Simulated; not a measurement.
Level of theory: DFT PBE, scalar-relativistic, plane waves, PAW. Settings: cutoff 420 eV, Γ-centred meshes spaced at most about 0.3 Å⁻¹, and about 0.25 Å⁻¹ or finer for metals (2π included), Gaussian smearing. No spin polarisation in the final relaxations.

Temperature and zero-point effects are left out.

Two relaxed structures of SiCl:

A. Space group Fm-3m (No. 225), cubic, a = 5.722 Å. Si has 6 Cl at 2.86 Å; around Cl lie 6 Si at 2.86 Å.

B. Space group P4/mmm (No. 123), tetragonal, a = 3.061 Å, c = 4.162 Å. Si is surrounded by 8 Cl at 3.00 Å and 4 Si at 3.06 Å; Cl is surrounded by 8 Si at 3.00 Å and 4 Cl at 3.06 Å (long contacts).

Problem. Which would you expect to be lower, and how large is the difference?

Solution. B is lower, by 115 meV/atom. A has the rock salt type, space group Fm-3m (No. 225), 23.4 Å³/atom and no gap on its mesh; B has space group P4/mmm (No. 123), 19.5 Å³/atom and no gap. Counting Cl atoms around Si (those within 1.25 times the shortest such distance or 1.15 times the sum of covalent radii; the shortest distance is added where it is long for a bond), A has Si 6 from 2.9 Å and B has Si 8 from 3.0 Å. The denser one is the lower, and pressure would at first widen the difference. Even the lower one lies +0.48 eV/atom against the reference forms of the elements (uncorrected), so neither is stable at this level. Both come from invented guesses. A third cell relaxed alike, in P6_3/mmc, lies 173 meV/atom below the lower of the two.

In Fm-3m, P4/mmm an odd number of electrons in the primitive cell allows no gap without spin; a larger cell or a magnetic state could open one. A magnetic state wasn't ruled out in cells without spin, among them Fm-3m, P4/mmm. Cells relaxed within their symmetry can be saddle points.

Cost: 3 of the runs behind this (PBE cell relaxation; inputs of 2 to 4 atoms) needed 13 to 60 s of wall time each, on one thread of Arm Neoverse V2. Launch command: `dft run input.yaml --threads 1 --pin off --max-ram 2560MiB --backend cpu --events-out ev --progress --plain --runs-dir out`. The hosts were shared, and the program was a development build.
